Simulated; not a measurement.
Al₂CoO₄: Contact hyperfine fields

Cell: a Materials Project structure (computed, not necessarily an observed phase) whose atoms were relaxed with PBE, the cell held.

```cif
data_structure
_symmetry_space_group_name_H-M 'P 1'
_symmetry_Int_Tables_number 1
_cell_length_a 5.7137
_cell_length_b 5.7137
_cell_length_c 5.7137
_cell_angle_alpha 60.000
_cell_angle_beta 60.000
_cell_angle_gamma 60.000
_cell_volume 131.90
loop_
_atom_site_label
_atom_site_type_symbol
_atom_site_fract_x
_atom_site_fract_y
_atom_site_fract_z
_atom_site_occupancy
Al1 Al 0.12500 0.62500 0.12500 1
Al2 Al 0.62500 0.12500 0.12500 1
Al3 Al 0.12500 0.12500 0.62500 1
Al4 Al 0.12500 0.12500 0.12500 1
Co5 Co 0.50000 0.50000 0.50000 1
Co6 Co 0.75000 0.75000 0.75000 1
O7 O 0.88901 0.33297 0.88901 1
O8 O 0.36099 0.36099 0.36099 1
O9 O 0.88901 0.88901 0.33297 1
O10 O 0.33297 0.88901 0.88901 1
O11 O 0.91703 0.36099 0.36099 1
O12 O 0.36099 0.36099 0.91703 1
O13 O 0.88901 0.88901 0.88901 1
O14 O 0.36099 0.91703 0.36099 1
```

Sites (sets of like atoms) are named by element and the number of their first atom in this list.

Level of theory: DFT, PBE, plane waves and PAW, scalar-relativistic, collinear spin, 420 eV cutoff, Γ-centred 7×7×7 k-points, Fermi–Dirac smearing 0.02 eV. Start moments as typed (μB): 0 0 0 0 3 -3 0 0 0 0 0 0 0 0 by atom.

B_c = (2μ₀/3)μB(ρ↑ − ρ↓), with the spin density averaged over the Thomson radius around the nucleus, 7.77 T per e/Å³, positive along the up direction of the run. The valence column is what the valence and semicore waves of the PAW files give as listed; the rest comes from solving these waves and the inner shells again in each spin's potential.

**Question.** What moments and contact fields does each site carry?

**Answer.** The cell's net moment is 0.00 μB. One atom of each set is listed; on Co and O some atoms of the set carry the same values with the opposite sign.

```tsv
site	atom	m (μB)	B_c (T)	valence column (T)	rest (T)
Al	1	0.00	0.0	0.0	0.0
Co	5	2.32	-19.2	30.1	-49.3
O	7	-0.07	-3.5	-4.3	0.8
```

On Co the field amounts to -8.3 T per μB of the site's moment: core polarisation sets it against the moment.

At this cell the PBE pressure is 7 GPa, so with PBE the cell would grow if it were relaxed. The entry's cell may itself be off. The magnetic order is the one that the run reached from its start moments, not necessarily the measured one. Semilocal functionals underestimate core polarisation, so for a given moment the contact field on a magnetic ion comes out too small, by up to a factor of two. Orbital and dipolar fields are left out; they are small for half-filled shells and for d³ or d⁸ ions in regular octahedra, but can rival the contact field on other open-shell ions. The positions come from a relaxation that may have had another order of the moments. The zeros on Al can come from up and down neighbours that cancel in this order.

The run took 13 s of wall time (48 s of CPU time) and 0.76 GiB at its peak, on 4 threads of Intel Xeon Platinum 8375C CPU @ 2.90GHz (Ice Lake) (x86_64; 16 cores open to the job, memory cap 10.0 GiB, no GPU), a shared host with a load of 0.3 a core.
